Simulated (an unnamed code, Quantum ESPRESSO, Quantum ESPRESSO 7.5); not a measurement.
# 4 layers of Pt in Li(100), on the host's sites: ballistic transmission

Wanted: the transmission near the Fermi level and the conductance of this junction: 4 layers of Pt in Li(100), on the host's sites.

Program: Quantum ESPRESSO 7.5. Level of theory: plane-wave DFT, PBE, GBRV ultrasoft pseudopotentials (cross-check by the unnamed code with PAW datasets). Results are calculated unless marked as measured.

## Step 1: The structure

The cell holds 20 atoms: 16 Li and 4 Pt. Its edges and angles: a = 3.440 Å, b = 3.440 Å, c = 32.808 Å, α = 90.0°, β = 90.0°, γ = 90.0°. It derives from Li. Regions: left lead, 8 atoms (8 Li); channel, 4 atoms (4 Pt); right lead, 8 atoms (8 Li). The structure is stacked along c, and the current runs across the ab planes.

## Step 2: Self-consistent run

One periodic cell holds a stretch of lead, the junction and more lead; the atoms stay as built.

File scf.in:

```
&control
  prefix = 'scf'
  outdir = './out'
  pseudo_dir = './pseudo'
  calculation = 'scf'
  tprnfor = .true.
/
&system
  ibrav = 0
  nat = 20
  ntyp = 2
  ecutwfc = 40
  ecutrho = 200
  occupations = 'smearing'
  smearing = 'mv'
  degauss = 0.01
/
&electrons
  conv_thr = 1e-07
  mixing_beta = 0.25
  electron_maxstep = 120
  mixing_mode = 'local-TF'
/
ATOMIC_SPECIES
  Li  6.9400  li_pbe_v1.4.uspp.F.UPF
  Pt  195.0840  pt_pbe_v1.4.uspp.F.UPF
CELL_PARAMETERS angstrom
  3.44000000000000 0.00000000000000 0.00000000000000
  0.00000000000000 3.44000000000000 0.00000000000000
  0.00000000000000 0.00000000000000 32.80755180164954
ATOMIC_POSITIONS crystal
  Li  0.000000000000 0.000000000000 0.000000000000
  Li  0.500000000000 0.500000000000 0.052426953721
  Li  0.000000000000 0.000000000000 0.104853907442
  Li  0.500000000000 0.500000000000 0.157280861163
  Li  0.000000000000 0.000000000000 0.209707814883
  Li  0.500000000000 0.500000000000 0.262134768604
  Li  0.000000000000 0.000000000000 0.314561722325
  Li  0.500000000000 0.500000000000 0.366988676046
  Pt  0.000000000000 0.000000000000 0.413348245465
  Pt  0.500000000000 0.500000000000 0.453640430581
  Pt  0.000000000000 0.000000000000 0.493932615698
  Pt  0.500000000000 0.500000000000 0.534224800814
  Li  0.000000000000 0.000000000000 0.580584370233
  Li  0.500000000000 0.500000000000 0.633011323954
  Li  0.000000000000 0.000000000000 0.685438277675
  Li  0.500000000000 0.500000000000 0.737865231396
  Li  0.000000000000 0.000000000000 0.790292185117
  Li  0.500000000000 0.500000000000 0.842719138837
  Li  0.000000000000 0.000000000000 0.895146092558
  Li  0.500000000000 0.500000000000 0.947573046279
K_POINTS automatic
  7 7 1 0 0 0
```

Command:

```
OMP_NUM_THREADS=1 mpirun -n 2 pw.x -nk 2 -in scf.in > scf.out
```

The log of the run:

```text
Program PWSCF v.7.5 starts
[citation notice left out]

     Parallel version (MPI & OpenMP), running on       2 processor cores
     Number of MPI processes:                 2
     Threads/MPI process:                     1

     MPI processes distributed on     1 nodes
[...]
Current dimensions of program PWSCF are:
     Max number of different atomic species (ntypx) = 10
     Max number of k-points (npk) =  40000
     Max angular momentum in pseudopotentials (lmaxx) =  4
     Message from routine setup:
     using ibrav=0 with symmetry is DISCOURAGED, use correct ibrav instead

     K-points division:     npool     =       2
     Subspace diagonalization in iterative solution of the eigenvalue problem:
     a serial algorithm will be used

     G-vector sticks info
     --------------------
     sticks:   dense  smooth     PW     G-vecs:    dense   smooth      PW
     Sum         673     545    161               125351    89537   14505

     Using Slab Decomposition

     bravais-lattice index     =            0
     lattice parameter (alat)  =       6.5007  a.u.
     unit-cell volume          =    2619.9157 (a.u.)^3
     number of atoms/cell      =           20
     number of atomic types    =            2
     number of electrons       =       112.00
     number of Kohn-Sham states=           67
     kinetic-energy cutoff     =      40.0000  Ry
     charge density cutoff     =     200.0000  Ry
     scf convergence threshold =      1.0E-07
     mixing beta               =       0.2500
     number of iterations used =            8  local-TF  mixing
     Exchange-correlation=  SLA  PW   PBX  PBC
                           (   1   4   3   4   0   0   0)

     celldm(1)=   6.500658  celldm(2)=   0.000000  celldm(3)=   0.000000
     celldm(4)=   0.000000  celldm(5)=   0.000000  celldm(6)=   0.000000

     crystal axes: (cart. coord. in units of alat)
               a(1) = (   1.000000   0.000000   0.000000 )
               a(2) = (   0.000000   1.000000   0.000000 )
               a(3) = (   0.000000   0.000000   9.537079 )

     reciprocal axes: (cart. coord. in units 2 pi/alat)
               b(1) = (  1.000000  0.000000  0.000000 )
               b(2) = (  0.000000  1.000000  0.000000 )
               b(3) = (  0.000000  0.000000  0.104854 )

     PseudoPot. # 1 for Li read from file:
     ./pseudo/li_pbe_v1.4.uspp.F.UPF
     Pseudo is Ultrasoft, Zval =  3.0
     Generated by new atomic code, or converted to UPF format
     Using radial grid of  751 points,  5 beta functions with:
                l(1) =   0
                l(2) =   0
                l(3) =   0
                l(4) =   1
                l(5) =   1
     Q(r) pseudized with 10 coefficients,  rinner =    1.150   1.150   1.150

     PseudoPot. # 2 for Pt read from file:
     ./pseudo/pt_pbe_v1.4.uspp.F.UPF
     Pseudo is Ultrasoft + core correction, Zval = 16.0
     Generated by new atomic code, or converted to UPF format
     Using radial grid of  985 points,  6 beta functions with:
                l(1) =   0
                l(2) =   0
                l(3) =   1
                l(4) =   1
                l(5) =   2
                l(6) =   2
     Q(r) pseudized with  8 coefficients,  rinner =    1.300   1.300   1.300
                                                       1.300   1.300

     atomic species   valence    mass     pseudopotential
     Li                3.00     6.94000     Li( 1.00)
     Pt               16.00   195.08400     Pt( 1.00)

      8 Sym. Ops. (no inversion) found

   Cartesian axes

     site n.     atom                  positions (alat units)
         1        Li     tau(   1) = (   0.0000000   0.0000000   0.0000000  )
         2        Li     tau(   2) = (   0.5000000   0.5000000   0.5000000  )
         3        Li     tau(   3) = (   0.0000000   0.0000000   1.0000000  )
         4        Li     tau(   4) = (   0.5000000   0.5000000   1.5000000  )
         5        Li     tau(   5) = (   0.0000000   0.0000000   2.0000000  )
         6        Li     tau(   6) = (   0.5000000   0.5000000   2.5000000  )
         7        Li     tau(   7) = (   0.0000000   0.0000000   3.0000000  )
         8        Li     tau(   8) = (   0.5000000   0.5000000   3.5000000  )
         9        Pt     tau(   9) = (   0.0000000   0.0000000   3.9421349  )
        10        Pt     tau(  10) = (   0.5000000   0.5000000   4.3264046  )
        11        Pt     tau(  11) = (   0.0000000   0.0000000   4.7106744  )
        12        Pt     tau(  12) = (   0.5000000   0.5000000   5.0949441  )
        13        Li     tau(  13) = (   0.0000000   0.0000000   5.5370790  )
        14        Li     tau(  14) = (   0.5000000   0.5000000   6.0370790  )
        15        Li     tau(  15) = (   0.0000000   0.0000000   6.5370790  )
        16        Li     tau(  16) = (   0.5000000   0.5000000   7.0370790  )
        17        Li     tau(  17) = (   0.0000000   0.0000000   7.5370790  )
        18        Li     tau(  18) = (   0.5000000   0.5000000   8.0370790  )
        19        Li     tau(  19) = (   0.0000000   0.0000000   8.5370790  )
        20        Li     tau(  20) = (   0.5000000   0.5000000   9.0370790  )

     number of k points=    10  Marzari-Vanderbilt smearing, width (Ry)=  0.0100
                       cart. coord. in units 2pi/alat
        k(    1) = (   0.0000000   0.0000000   0.0000000), wk =   0.0408163
        k(    2) = (   0.0000000   0.1428571   0.0000000), wk =   0.1632653
        k(    3) = (   0.0000000   0.2857143   0.0000000), wk =   0.1632653
        k(    4) = (   0.0000000   0.4285714   0.0000000), wk =   0.1632653
        k(    5) = (   0.1428571   0.1428571   0.0000000), wk =   0.1632653
        k(    6) = (   0.1428571   0.2857143   0.0000000), wk =   0.3265306
        k(    7) = (   0.1428571   0.4285714   0.0000000), wk =   0.3265306
        k(    8) = (   0.2857143   0.2857143   0.0000000), wk =   0.1632653
        k(    9) = (   0.2857143   0.4285714   0.0000000), wk =   0.3265306
        k(   10) = (   0.4285714   0.4285714   0.0000000), wk =   0.1632653

     Dense  grid:   125351 G-vectors     FFT dimensions: (  30,  30, 288)

     Smooth grid:    89537 G-vectors     FFT dimensions: (  27,  27, 250)

     Estimated max dynamical RAM per process >     404.17 MB

     Estimated total dynamical RAM >     777.74 MB

     Initial potential from superposition of free atoms

     starting charge     102.7881, renormalised to     112.0000

     negative rho (up, down):  8.140E-01 0.000E+00
     Starting wfcs are  128 randomized atomic wfcs

     total cpu time spent up to now is        5.6 secs

[...]
negative rho (up, down):  7.175E-01 0.000E+00

[...]
total energy              =   -1074.35659916 Ry
     estimated scf accuracy    <       0.00000176 Ry

     iteration # 95     ecut=    40.00 Ry     beta= 0.25
[...]
negative rho (up, down):  7.175E-01 0.000E+00

[...]
total energy              =   -1074.35659904 Ry
     estimated scf accuracy    <       0.00000078 Ry

     iteration # 96     ecut=    40.00 Ry     beta= 0.25
[...]
negative rho (up, down):  7.175E-01 0.000E+00

[...]
total energy              =   -1074.35659908 Ry
     estimated scf accuracy    <       0.00000023 Ry

     iteration # 97     ecut=    40.00 Ry     beta= 0.25
[...]
negative rho (up, down):  7.174E-01 0.000E+00

[...]
total energy              =   -1074.35659906 Ry
     estimated scf accuracy    <       0.00000013 Ry

     iteration # 98     ecut=    40.00 Ry     beta= 0.25
[...]
negative rho (up, down):  7.174E-01 0.000E+00

[...]
End of self-consistent calculation

          k = 0.0000 0.0000 0.0000 ( 11317 PWs)   bands (ev):

   -48.5314 -48.5095 -48.5095 -48.4792 -48.3428 -48.3428 -47.8260 -47.7998
   -47.7828 -47.7828 -47.7804 -47.7804 -42.4724 -42.4724 -42.4377 -42.4375
   -42.4334 -42.4197 -42.4175 -42.4168 -42.4121 -42.4110 -42.3928 -42.3922
   -42.3842 -42.3842 -41.5331 -41.5328  -4.3055  -1.7815  -1.4576  -1.0598
    -0.1083   0.2373   0.2454   0.5646   0.6654   0.8154   0.9250   0.9250
     0.9821   0.9821   1.0758   1.2244   1.5220   1.6808   1.7173   2.1289
     2.1289   2.1329   2.3897   2.5075   3.3059   3.3316   3.4536   3.4567
     3.4567   3.5400   4.5220   4.5676   4.8643   6.1094   6.3144   7.8849
     7.9161   9.4030   9.6326

          k = 0.0000 0.1429 0.0000 ( 11249 PWs)   bands (ev):

   -48.5387 -48.5323 -48.4994 -48.4548 -48.3487 -48.3447 -47.8244 -47.8011
   -47.7858 -47.7847 -47.7826 -47.7820 -42.4718 -42.4718 -42.4371 -42.4370
   -42.4320 -42.4190 -42.4170 -42.4167 -42.4115 -42.4107 -42.3930 -42.3927
   -42.3849 -42.3848 -41.5328 -41.5325  -3.9894  -1.7009  -1.2761  -0.9297
    -0.3373  -0.2782   0.3332   0.5200   0.7559   0.7764   0.9405   0.9417
     0.9834   1.2172   1.3295   1.5955   1.8531   1.8846   2.0118   2.1204
     2.2866   2.3780   2.5042   2.7732   3.0231   3.1483   3.4154   3.5636
     3.6821   3.9875   4.2785   4.6453   4.9511   6.1655   6.3423   7.5568
     7.5668   7.7748   8.5907

          k = 0.0000 0.2857 0.0000 ( 11209 PWs)   bands (ev):

   -48.5580 -48.5550 -48.4718 -48.4223 -48.3668 -48.3524 -47.8208 -47.8051
   -47.7913 -47.7887 -47.7875 -47.7860 -42.4703 -42.4703 -42.4359 -42.4357
   -42.4283 -42.4185 -42.4164 -42.4163 -42.4094 -42.4092 -42.3940 -42.3939
   -42.3864 -42.3864 -41.5321 -41.5319  -3.1308  -1.6705  -0.9311  -0.8514
    -0.6018  -0.5647  -0.3081   0.8804   0.9008   1.0561   1.3358   1.3438
     1.4882   1.6236   1.7061   1.9537   2.1582   2.1745   2.5352   2.6484
     2.7716   2.8576   2.9169   3.0412   3.1020   3.2855   3.3628   3.8561
     3.9906   4.0114   4.3971   4.8712   5.0384   5.5469   5.6054   5.6229
     5.6278   5.8452   6.7551

          k = 0.0000 0.4286 0.0000 ( 11189 PWs)   bands (ev):

   -48.5711 -48.5689 -48.4344 -48.3967 -48.3929 -48.3688 -47.8166 -47.8110
   -47.7937 -47.7919 -47.7912 -47.7899 -42.4692 -42.4692 -42.4349 -42.4347
   -42.4238 -42.4201 -42.4161 -42.4161 -42.4068 -42.4066 -42.3956 -42.3955
   -42.3877 -42.3877 -41.5316 -41.5313  -2.1498  -1.7857  -1.0961  -0.7498
    -0.7344  -0.6682  -0.1006   0.4614   0.9264   1.2381   1.6928   2.0299
     2.3198   2.4394   2.4885   2.6368   2.6990   2.8364   2.8952   3.0246
     3.1336   3.3147   3.3522   3.3818   3.6242   3.7256   3.8294   3.8642
     3.8923   3.9168   4.1069   4.1759   4.2233   4.3433   4.4086   4.4346
     4.4555   4.5464   5.4225

          k = 0.1429 0.1429 0.0000 ( 11241 PWs)   bands (ev):

   -48.5432 -48.5284 -48.5180 -48.4299 -48.3613 -48.3429 -47.8225 -47.8030
   -47.7894 -47.7851 -47.7847 -47.7825 -42.4712 -42.4712 -42.4366 -42.4365
   -42.4307 -42.4186 -42.4167 -42.4165 -42.4108 -42.4103 -42.3933 -42.3930
   -42.3853 -42.3853 -41.5325 -41.5322  -3.6890  -1.5657  -1.1014  -0.8172
    -0.6854   0.0503   0.1514   0.2540   0.6952   0.9441   1.0527   1.1206
     1.3002   1.3312   1.4200   1.5562   1.7467   1.8953   2.0085   2.1766
     2.5959   2.6319   2.7214   3.0125   3.0374   3.1599   3.6087   3.6699
     3.7874   4.0823   4.0848   4.8096   5.0668   6.3047   6.4598   7.5086
     7.6528   7.8289   7.8544

          k = 0.1429 0.2857 0.0000 ( 11191 PWs)   bands (ev):

   -48.5542 -48.5512 -48.4999 -48.3955 -48.3892 -48.3451 -47.8188 -47.8080
   -47.7934 -47.7886 -47.7877 -47.7856 -42.4699 -42.4699 -42.4355 -42.4354
   -42.4274 -42.4185 -42.4161 -42.4161 -42.4088 -42.4086 -42.3941 -42.3940
   -42.3865 -42.3865 -41.5318 -41.5316  -2.8854  -1.4432  -1.0187  -0.7223
    -0.5856  -0.3059  -0.2119   0.6621   0.9308   1.0833   1.4645   1.4968
     1.5346   1.6440   1.8046   1.8557   2.0601   2.0976   2.3427   2.5737
     2.8238   2.8936   2.9889   3.2184   3.3239   3.4899   3.5833   4.0026
     4.1189   4.1735   4.4880   5.1709   5.2762   5.6667   5.7546   5.8233
     5.8731   6.2634   7.1478

[...]
the Fermi energy is     4.0851 ev

!    total energy              =   -1074.35659905 Ry
     estimated scf accuracy    <       0.00000003 Ry
     smearing contrib. (-TS)   =      -0.00057868 Ry
     internal energy E=F+TS    =   -1074.35602037 Ry

     The total energy is F=E-TS. E is the sum of the following terms:
     one-electron contribution =   -6761.74605404 Ry
     hartree contribution      =    3383.61996932 Ry
     xc contribution           =    -281.47416724 Ry
     ewald contribution        =    2585.24423159 Ry

     convergence has been achieved in  98 iterations

     negative rho (up, down):  7.174E-01 0.000E+00

     Forces acting on atoms (cartesian axes, Ry/au):

     atom    1 type  1   force =     0.00000000    0.00000000    0.00026069
     atom    2 type  1   force =     0.00000000    0.00000000    0.00030389
     atom    3 type  1   force =     0.00000000    0.00000000    0.00014701
     atom    4 type  1   force =     0.00000000    0.00000000   -0.00061273
     atom    5 type  1   force =     0.00000000    0.00000000    0.00048389
     atom    6 type  1   force =     0.00000000    0.00000000   -0.00445492
     atom    7 type  1   force =     0.00000000    0.00000000    0.01338156
     atom    8 type  1   force =     0.00000000    0.00000000    0.02556587
     atom    9 type  2   force =     0.00000000    0.00000000   -0.04532491
     atom   10 type  2   force =     0.00000000    0.00000000   -0.04617984
     atom   11 type  2   force =     0.00000000    0.00000000    0.04632914
     atom   12 type  2   force =     0.00000000    0.00000000    0.04532267
     atom   13 type  1   force =     0.00000000    0.00000000   -0.02557887
     atom   14 type  1   force =     0.00000000    0.00000000   -0.01340585
     atom   15 type  1   force =     0.00000000    0.00000000    0.00442430
     atom   16 type  1   force =     0.00000000    0.00000000   -0.00051303
     atom   17 type  1   force =     0.00000000    0.00000000    0.00059079
     atom   18 type  1   force =     0.00000000    0.00000000   -0.00016853
     atom   19 type  1   force =     0.00000000    0.00000000   -0.00030458
     atom   20 type  1   force =     0.00000000    0.00000000   -0.00026656

     Total force =     0.100475     Total SCF correction =     0.000504

[...]
=------------------------------------------------------------------------------=
   JOB DONE.
=------------------------------------------------------------------------------=
```

The job ended after 20 min (2 MPI ranks of Arm Neoverse V2, shared host; peak memory 0.8 GiB).

Read from the output:

- free energy: -14617.3662 eV
- Fermi energy: 4.085 eV

The program's own clock; routines nest. Time by routine:

| routine | wall time (s) | calls |
| --- | --- | --- |
| PWSCF | 1175 | 1 |
| electrons | 1167 | 1 |
| c_bands | 1001 | 98 |
| cegterg | 963.6 | 502 |
| h_psi | 570.3 | 3047 |
| fftw | 382 | 260818 |
| vloc_psi | 365.6 | 3047 |
| calbec | 129.8 | 3557 |
| sum_band | 112.2 | 98 |
| add_vuspsi | 100.5 | 3047 |
| s_psi | 100.4 | 3047 |
| h_psi:calbec | 100.4 | 3047 |
| newd | 23.29 | 99 |
| mix_rho | 22.26 | 98 |

The run needed 98 iterations to bring the estimated error under 1e-07 Ry; the largest force on any atom, held or free, is 1.19 eV/Å.

[end of part 1 of 5]

[Logs are printed without paths, hosts, clocks, repeated set-up lines and the standing remarks that a program may print on its own settings, such as how far it seeks lower states.]

[Hosts, paths, dates, database ids (printed as entryN), source tags and the programs' standing remarks are cut or masked in the printed files.]

[Maps of the electrostatic potential energy from the unnamed code leave out the sawtooth potential of an applied field or a dipole correction, so their vacuum need not be flat; planar profiles and work functions include it.]
